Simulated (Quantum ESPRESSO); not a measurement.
Runs of Quantum ESPRESSO 7.5 on TiAs. It takes space group F-43m (No. 216, cubic). The conventional cell has a = 5.763 Å, b = 5.763 Å, c = 5.763 Å, α = 90.00°, β = 90.00°, γ = 90.00°. Ti (site symmetry -43m) has 4 As at 2.50 Å as nearest neighbours. As (site symmetry -43m) has 4 Ti at 2.50 Å as nearest neighbours. The cell was built by a generator and needn't be a form met in nature.

```tsv
task	level	potentials or basis	U	cutoff (eV)	hubbard projectors	mixing beta	gap on the mesh (eV)	pressure (GPa)
single point	PBE+U	SSSP 1.3 efficiency PBE	Ti d U = 5 eV	748	ortho-atomic	0.3	none	3.9
single point	PBE+U	SSSP 1.3 efficiency PBE	Ti d U = 1 eV	748	ortho-atomic	0.3	none	0.8
single point	PBE+U	SSSP 1.3 efficiency PBE	Ti d U = 6 eV	748	ortho-atomic	0.3	none	4.7
single point	PBE+U	SSSP 1.3 efficiency PBE	Ti d U = 3 eV	748	ortho-atomic	0.3	none	2.3
single point	PBE+U	SSSP 1.3 efficiency PBE	Ti d U = 8 eV	748	ortho-atomic	0.3	none	6.2
single point	PBE+U	SSSP 1.3 efficiency PBE	Ti d U = 4 eV	748	ortho-atomic	0.3	none	3.1
band structure	PBE	PseudoDojo 0.4.1 SR PBE standard	-	1143	-	0.5	none	(a)
single point	PBE+U	SSSP 1.3 efficiency PBE	Ti d U = 2 eV	748	ortho-atomic	0.3	none	(b)
```

Alike in all rows: no spin polarisation; cell as given; k mesh 8 × 8 × 8; smearing fermi-dirac 0.05 eV.

Task: Estimate the missing entries.

Result: (a) 0.1; (b) 1.5.

Caveats: U without spin polarisation on a metal has little footing (some runs); the U is typed as a test and isn't derived for this compound (some runs).

A k mesh can miss the band edges, and the runs leave out spin-orbit coupling on As.

A gap of «none» marks a metal or a gap under the smearing width.

The runs don't all hold the same shells in valence.

Wall times with 2 atoms in the input: PBE+U single point (7 runs), 33 to 45 s each on one thread of Arm Neoverse V1; PBE band structure, 2 min on one thread of Arm Neoverse V2. Each time covers all that its run computed. The hosts were shared, so the times are rough.
